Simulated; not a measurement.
A simulated pattern of a form of TiAl3. Kinematic powder pattern with Cu Kα radiation (1.5418 Å), neutral-atom form factors and the Lorentz–polarisation factor, no thermal motion; peaks from 8° to 90° over 1 % of the strongest.

```tsv
2θ (°)	d (Å)	I (%)
21.33	4.165	3.1
23.43	3.796	6.1
27.96	3.191	1.8
32.48	2.757	2.2
35.44	2.533	3.3
39.19	2.299	100
43.45	2.083	18
46.59	1.949	30
52.79	1.734	1.0
54.90	1.672	1.1
59.87	1.545	1.1
65.59	1.423	20
68.01	1.378	9.2
76.88	1.240	12
81.40	1.182	22
84.24	1.149	9.6
```

The cell is a computed one, relaxed with DFT PBE, scalar-relativistic, plane waves, PAW, from a structure search; it needn't be the ground state.

Question: Which cell and structure give it?

Answer: Space group I4/mmm (No. 139), tetragonal, a = 3.899 Å, c = 16.662 Å. Around Ti lie 12 Al at 2.76–2.93 Å; Al on a site of symmetry mmm has 8 Al at 2.76–2.85 Å and 4 Ti at 2.78 Å; Al on a site of symmetry -4m2 has 8 Al at 2.76–2.85 Å and 4 Ti at 2.93 Å; Al on a site of symmetry 4mm is surrounded by 4 Ti at 2.76 Å and 8 Al at 2.85 Å.

```cif
data_structure
_symmetry_space_group_name_H-M 'I4/mmm'
_symmetry_Int_Tables_number 139
_cell_length_a 3.8988
_cell_length_b 3.8988
_cell_length_c 16.6621
_cell_angle_alpha 90.000
_cell_angle_beta 90.000
_cell_angle_gamma 90.000
_cell_volume 253.27
loop_
_atom_site_label
_atom_site_type_symbol
_atom_site_symmetry_multiplicity
_atom_site_Wyckoff_symbol
_atom_site_fract_x
_atom_site_fract_y
_atom_site_fract_z
_atom_site_occupancy
Ti1 Ti 4 e 0.00000 0.00000 0.11904 1
Al1 Al 4 c 0.00000 0.50000 0.00000 1
Al2 Al 4 d 0.00000 0.50000 0.25000 1
Al3 Al 4 e 0.50000 0.50000 0.12492 1
```

This is the computed cell; others can give like lines.

One of the runs behind this, the PBE cell relaxation (8 atoms in its input), needed 2.6 min (wall time) on one thread of Arm Neoverse V2, with a peak memory of 0.7 GiB. Launch command: `dft run input.yaml --threads 1 --pin off --max-ram 2560MiB --backend cpu --events-out ev --progress --plain --runs-dir out`. The host was shared with other jobs. The program was a development build.
